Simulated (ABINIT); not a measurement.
## PdS2: single point with PBE

The system is PdS2.

```xyz
3
Lattice="3.5879 0.0000 0.0000 -1.7939 3.1072 0.0000 0.0000 0.0000 4.8980" Properties=species:S:1:pos:R:3 pbc="T T T"
Pd    0.0029    0.0498    2.4855
S     1.8280    1.0410    3.9050
S     1.7883    1.0593    1.0063
```

The cell was built by a generator and needn't be a form met in nature.

The cell isn't the ideal one: atoms moved at random, drawn with an rms of 0.05 Å.

- Program: ABINIT 10.8.3 (patched build)
- Task: single point
- Functional: PBE
- Potentials or basis: JTH PAW PBE v2.0
- Cutoff: 599 eV
- k mesh: 9 × 9 × 6
- Occupations: fermi-dirac, width 0.05 eV
- Spin: no spin polarisation
- Fine-grid cutoff: 1197.3 eV

- Pressure: 3.5 GPa
- Largest force: 0.123 eV/Å
- Band gap on the k mesh: none (metal or under the smearing width)

Forces on the atoms (eV/Å):
```
Pd   0.036 -0.070 -0.033
S   -0.092  0.073 -0.036
S    0.056 -0.003  0.069
```

Stress tensor (GPa, compression positive):
```
 3.81 -0.12 -0.13
-0.12  3.23  0.08
-0.13  0.08  3.57
```

Levels at points of the mesh, in eV from the Fermi level:
| k point | band 11 | band 12 | band 13 | band 14 | band 15 | band 16 | band 17 | band 18 | band 19 |
| --- | --- | --- | --- | --- | --- | --- | --- | --- | --- |
| (0.00, 0.00, 0.00) | -3.07 | -2.50 | -1.04 | -0.98 | 1.05 | 1.29 | 3.33 | 5.07 | 7.27 |
| (0.00, 0.00, 0.50) | -3.74 | -3.50 | -1.25 | -1.06 | 1.23 | 1.30 | 1.35 | 4.27 | 4.67 |

It took 5.8 min on 1 thread of Arm Neoverse V2 (shared host), peak memory 0.37 GiB.

Caveat: the atomic spheres overlap.
